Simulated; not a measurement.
**In started on a Si site and a Si vacancy, 4.36 Å apart on the ideal sites in 4H-SiC, 95 atoms, charge +1**

Level of theory: DFT, PBEsol, PAW, plane waves.

Command:

```sh
dft run in.yaml --threads 8 --pin off --max-ram 118750MiB --runs-dir r --events-out ev --progress --plain --backend cuda --devices 0, --max-vram 170GiB
```

The input less its lattice and atoms (starting moments on atoms near the defect: 2 μB in all):

```yaml
crystal:
  symmetry: { detect: false }
kpoints:
  mp_grid: { grid: [1, 1, 1], shift: [0.25, 0.25, 0.25] }
hamiltonian:
  xc: pbesol
total_charge: 1
magnetization:
  spin_polarized: true
scf:
  occupations: { method: fermi_dirac, width: 0.01 }
relax:
  f_tol: 0.03
  max_steps: 80
  escape_saddle: false
  adjacent_minimum: "off"
output:
  forces: true
  eigenvalues: true
  populations: true
  charged_corrections: { epsilon: 9.7 }
```

Start:

```
Si In C
1.0
     9.23420    0.00000    0.00000
     0.00000   10.66274    0.00000
     0.00000    0.00000   10.07595
Si In C
46 1 48
Direct
  0.99897 0.99821 0.50196
  0.33442 0.99945 0.50123
  0.16641 0.25118 0.49801
  0.99923 0.49844 0.49707
  0.66614 0.99905 0.49774
  0.50206 0.25268 0.50490
  0.17129 0.74967 0.49933
  0.83480 0.24943 0.49989
  0.66667 0.50165 0.49650
  0.49886 0.75382 0.50314
  0.83273 0.74903 0.50087
  0.99761 0.16709 0.25295
  0.16616 0.41495 0.24729
  0.99765 0.66461 0.25228
  0.66469 0.16542 0.24892
  0.50321 0.41663 0.24723
  0.32974 0.66944 0.24786
  0.16576 0.91855 0.24905
  0.83473 0.41396 0.24810
  0.66759 0.66598 0.25390
  0.50200 0.91580 0.24940
  0.83355 0.91632 0.24993
  0.16617 0.08457 0.74934
  0.99750 0.33317 0.74920
  0.49844 0.08150 0.74938
  0.33561 0.33376 0.75014
  0.16608 0.58311 0.75151
  0.00063 0.83547 0.74939
  0.83058 0.08135 0.75163
  0.66843 0.33346 0.75024
  0.49812 0.58541 0.74757
  0.33178 0.83468 0.74921
  0.83149 0.58269 0.75178
  0.66536 0.83188 0.74984
  0.99835 0.99821 0.00187
  0.33447 0.00139 0.99760
  0.16942 0.24843 0.99921
  0.00004 0.50066 0.00125
  0.66775 0.00331 0.00072
  0.49744 0.25030 0.99830
  0.33404 0.49860 0.00013
  0.16598 0.74968 0.99703
  0.83102 0.24962 0.99742
  0.66900 0.49815 0.00127
  0.50305 0.74918 0.99807
  0.83205 0.75116 0.00017
  0.33511 0.50053 0.50148
  0.99993 0.99811 0.18638
  0.33406 0.99842 0.18781
  0.16544 0.24737 0.18424
  0.99556 0.49923 0.18744
  0.66685 0.00283 0.18901
  0.50109 0.24885 0.18909
  0.33181 0.49913 0.18713
  0.16641 0.75268 0.18845
  0.83430 0.24852 0.18463
  0.67086 0.49740 0.18759
  0.50251 0.75136 0.18492
  0.83242 0.74879 0.18660
  0.00119 0.00226 0.68484
  0.33243 0.00023 0.68600
  0.16296 0.24821 0.68596
  0.99922 0.49984 0.68555
  0.66653 0.99740 0.68645
  0.50514 0.25585 0.68829
  0.33239 0.49668 0.68512
  0.16198 0.75337 0.68943
  0.83347 0.25440 0.68884
  0.66939 0.49903 0.68824
  0.50005 0.74986 0.68745
  0.83122 0.75065 0.68737
  0.99974 0.16800 0.43444
  0.33771 0.16625 0.43709
  0.16565 0.41463 0.44148
  0.00535 0.66705 0.43952
  0.66512 0.16608 0.43645
  0.50151 0.41649 0.43595
  0.33211 0.66792 0.43709
  0.16629 0.91391 0.43727
  0.83630 0.41561 0.43691
  0.66888 0.66611 0.43539
  0.49680 0.91802 0.43172
  0.83138 0.91591 0.43977
  0.16479 0.08283 0.93721
  0.00077 0.33083 0.93745
  0.50213 0.08161 0.93668
  0.33327 0.33436 0.94048
  0.16540 0.58290 0.93863
  0.00212 0.83324 0.94046
  0.83604 0.08261 0.93869
  0.66663 0.33186 0.93790
  0.50319 0.58244 0.93864
  0.33027 0.83538 0.93401
  0.83384 0.58427 0.93909
  0.66544 0.83079 0.93731
```

Steps:

```json
{"step": "start", "energy less the first (eV)": "0.000", "largest force component (eV/Å)": "8.512"}
{"step": "1", "energy less the first (eV)": "-3.922", "largest force component (eV/Å)": "2.270"}
{"step": "2", "energy less the first (eV)": "-4.744", "largest force component (eV/Å)": "0.452"}
{"step": "3", "energy less the first (eV)": "-4.800", "largest force component (eV/Å)": "0.047"}
{"step": "4", "energy less the first (eV)": "-4.800", "largest force component (eV/Å)": "0.015"}
```

End:

```
Si In C
1.0
     9.23420    0.00000    0.00000
     0.00000   10.66274    0.00000
     0.00000    0.00000   10.07595
Si In C
46 1 48
Direct
  0.99726 0.99878 0.50084
  0.33327 0.99653 0.49678
  0.15997 0.24885 0.49613
  0.99823 0.49930 0.49936
  0.66969 0.99903 0.50075
  0.50560 0.24895 0.49593
  0.16578 0.75248 0.49930
  0.83299 0.25080 0.49954
  0.66834 0.49908 0.49896
  0.50114 0.75281 0.49926
  0.83344 0.74826 0.49982
  0.99934 0.16287 0.25280
  0.16619 0.41649 0.24993
  0.00025 0.66651 0.25063
  0.66838 0.16212 0.25214
  0.50140 0.41698 0.24983
  0.33346 0.67058 0.24878
  0.16383 0.91758 0.25224
  0.83376 0.41725 0.25227
  0.66719 0.66739 0.25099
  0.50392 0.91812 0.25243
  0.83397 0.91479 0.25028
  0.16593 0.08242 0.74755
  0.99935 0.33388 0.74777
  0.50063 0.08251 0.74739
  0.33307 0.33276 0.75216
  0.16540 0.58399 0.75457
  0.99940 0.83278 0.74954
  0.83325 0.08325 0.74974
  0.66687 0.33410 0.74791
  0.50063 0.58410 0.75440
  0.33314 0.83221 0.74838
  0.83294 0.58297 0.74913
  0.66702 0.83280 0.74943
  0.99955 0.99956 0.99887
  0.33384 0.00163 0.99703
  0.16781 0.24760 0.99665
  0.99920 0.50047 0.99992
  0.66761 0.99952 0.99873
  0.49923 0.24790 0.99593
  0.33334 0.50064 0.00002
  0.16524 0.75121 0.00003
  0.83336 0.25010 0.99875
  0.66756 0.50105 0.00006
  0.50161 0.75145 0.99975
  0.83346 0.74972 0.99924
  0.33334 0.50109 0.50255
  0.99891 0.99899 0.18632
  0.33401 0.98240 0.18119
  0.14544 0.25776 0.17841
  0.99774 0.50025 0.18591
  0.66853 0.99856 0.18607
  0.52270 0.25769 0.17708
  0.33351 0.50057 0.18854
  0.16540 0.75047 0.18569
  0.83351 0.25138 0.18628
  0.66867 0.50115 0.18607
  0.50079 0.75122 0.18542
  0.83340 0.74889 0.18655
  0.99894 0.99946 0.68737
  0.33319 0.99980 0.68627
  0.16673 0.24948 0.68679
  0.00023 0.50049 0.68747
  0.66747 0.99949 0.68725
  0.49957 0.24953 0.68678
  0.33278 0.50043 0.71257
  0.16610 0.74972 0.68752
  0.83303 0.24979 0.68691
  0.66559 0.50053 0.68715
  0.50013 0.74987 0.68746
  0.83313 0.74949 0.68691
  0.99599 0.16297 0.43852
  0.33256 0.16643 0.45704
  0.14740 0.40731 0.43072
  0.00050 0.66627 0.43787
  0.67001 0.16333 0.43799
  0.51875 0.40724 0.43034
  0.33358 0.68810 0.43051
  0.16325 0.91892 0.43850
  0.83323 0.41717 0.43910
  0.66632 0.66639 0.43774
  0.50368 0.91931 0.43862
  0.83342 0.91407 0.43757
  0.16633 0.08208 0.93582
  0.99989 0.33384 0.93663
  0.50087 0.08227 0.93552
  0.33337 0.33159 0.94041
  0.16465 0.58465 0.94189
  0.99928 0.83362 0.93715
  0.83347 0.08385 0.93763
  0.66755 0.33448 0.93673
  0.50188 0.58476 0.94166
  0.33334 0.83272 0.93756
  0.83341 0.58349 0.93678
  0.66766 0.83362 0.93695
```

The run converged.

Time: 8.7 s of wall time on one NVIDIA GB200 with 8 processor threads, on a host shared with other runs; peak host memory 2 GiB.

Task: How much energy did the relaxation gain, and which atom moved most?

Result: 4.80 eV in 4 steps, from a start with small random displacements; atom 66 (C) moved 0.28 Å, the median atom 0.04 Å (drift of the whole cell removed).

The moment started at 2 μB and ended at 0.0 μB; no other spin state is shown. The program warned that the state may not be the lowest. The one k point has no symmetry partners, which can distort the end along one axis.
